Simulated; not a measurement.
The calculation used DFT PBE, scalar-relativistic, plane waves, PAW. All cells share a 420 eV cutoff and Γ-centred k meshes spaced at most about 0.3 Å⁻¹ (about 0.25 or finer for metals, 2π included). No spin polarisation.

These are static total energies at zero pressure.

Two relaxed structures of Si6B:

1.

```cif
data_structure
_symmetry_space_group_name_H-M 'P-4'
_symmetry_Int_Tables_number 81
_cell_length_a 5.1319
_cell_length_b 5.1319
_cell_length_c 4.5897
_cell_angle_alpha 90.000
_cell_angle_beta 90.000
_cell_angle_gamma 90.000
_cell_volume 120.88
loop_
_atom_site_label
_atom_site_type_symbol
_atom_site_symmetry_multiplicity
_atom_site_Wyckoff_symbol
_atom_site_fract_x
_atom_site_fract_y
_atom_site_fract_z
_atom_site_occupancy
Si1 Si 4 h 0.15931 0.33717 0.30658 1
Si2 Si 1 c 0.50000 0.50000 0.00000 1
Si3 Si 1 a 0.00000 0.00000 0.00000 1
B1 B 1 b 0.00000 0.00000 0.50000 1
```

2.

```cif
data_structure
_symmetry_space_group_name_H-M 'R-3:H'
_symmetry_Int_Tables_number 148
_cell_length_a 9.7664
_cell_length_b 9.7664
_cell_length_c 9.0737
_cell_angle_alpha 90.000
_cell_angle_beta 90.000
_cell_angle_gamma 120.000
_cell_volume 749.53
loop_
_atom_site_label
_atom_site_type_symbol
_atom_site_symmetry_multiplicity
_atom_site_Wyckoff_symbol
_atom_site_fract_x
_atom_site_fract_y
_atom_site_fract_z
_atom_site_occupancy
Si1 Si 18 f 0.21173 0.16670 0.18889 1
Si2 Si 18 f 0.05263 0.24178 0.55229 1
B1 B 6 c 0.00000 0.00000 0.09697 1
```

Task: Which is lower in energy, and by how much?

Result: Cell 2 is lower, by 300 meV/atom. Cell 1 has space group P-4 (No. 81), 17.3 Å³/atom and no gap on its mesh; cell 2 has Si and B ordered on diamond sites, space group R-3 (No. 148), 17.8 Å³/atom and no gap. Counting Si atoms around B (those within 1.25 times the shortest such distance or 1.15 times the sum of covalent radii, 1.27 where that leaves under three), cell 1 has B 6 and cell 2 has B 3. Cell 1 holds Si–Si nets (shortest 2.34 Å); cell 2 holds Si–Si bonds in all directions (shortest 2.35 Å) and B–B pairs (shortest 1.76 Å). The lower one is the more open, so pressure narrows the difference. Even the lower one lies +0.13 eV/atom against the reference forms of the elements (uncorrected), so neither is stable at this level. Both come from invented guesses.

Cells relaxed within their symmetry can be saddle points.
